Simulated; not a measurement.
Computed with an electronic-structure code, DFT PBE, scalar-relativistic, plane waves, PAW. All cells share a 420 eV cutoff and Γ-centred k meshes spaced at most about 0.3 Å⁻¹ (about 0.25 or finer for metals, 2π included). Collinear spin in cells that started with moments and kept them past the coarse steps, no spin elsewhere.

Temperature and zero-point effects are left out.

Two relaxed structures of TiMoSe₃:

A. (no spin)

```
Ti Mo Se
1.0
     4.06571    0.00000    0.00000
    -2.03285    3.52100    0.00000
     0.00000    0.00000    7.39356
Ti Mo Se
1 1 3
Direct
  0.33333 0.66667 0.00000
  0.33333 0.66667 0.50000
  0.66667 0.33333 0.18660
  0.66667 0.33333 0.81340
  0.00000 0.00000 0.50000
```

B. (site moments Ti 2.1; Mo 0.9 μB)

```
Ti Mo Se
1.0
     4.92891    0.00000    0.00000
     0.00000    4.92891    0.00000
     0.00000    0.00000    4.92891
Ti Mo Se
1 1 3
Direct
  0.00000 0.00000 0.00000
  0.50000 0.50000 0.50000
  0.50000 0.50000 0.00000
  0.00000 0.50000 0.50000
  0.50000 0.00000 0.50000
```

Question: Which is lower in energy, and by how much?

Answer: A is lower, by 0.34 eV/atom. A has space group P-6m2 (No. 187), 21.2 Å³/atom and no gap on its mesh; B has the cubic perovskite type, space group Pm-3m (No. 221), 23.9 Å³/atom and no gap. Counting Se atoms around Mo and Ti (those within 1.25 times the shortest such distance or 1.15 times the sum of covalent radii; the shortest distance is added where it is long for a bond), A has Ti 6, Mo 3 and B has Ti 12 from 3.5 Å, Mo 6. Their magnetic states differ too. The denser one is the lower, and pressure would at first widen the difference. Both come from invented guesses. A third cell relaxed alike, in P4mm, lies 123 meV/atom below the lower of the two.

Another magnetic order may lie lower. Cells relaxed within their symmetry can be saddle points.

Cost: 3 of the runs behind this (PBE cell relaxation; inputs of 5 atoms) took 41 s to 4.9 min of wall time each, on one thread of AMD EPYC 9R45 (Zen 5). Launch command: `dft run input.yaml --threads 1 --pin off --max-ram 2560MiB --backend cpu --events-out ev --progress --plain --runs-dir out`. The hosts were shared with other jobs. The program was a development build.
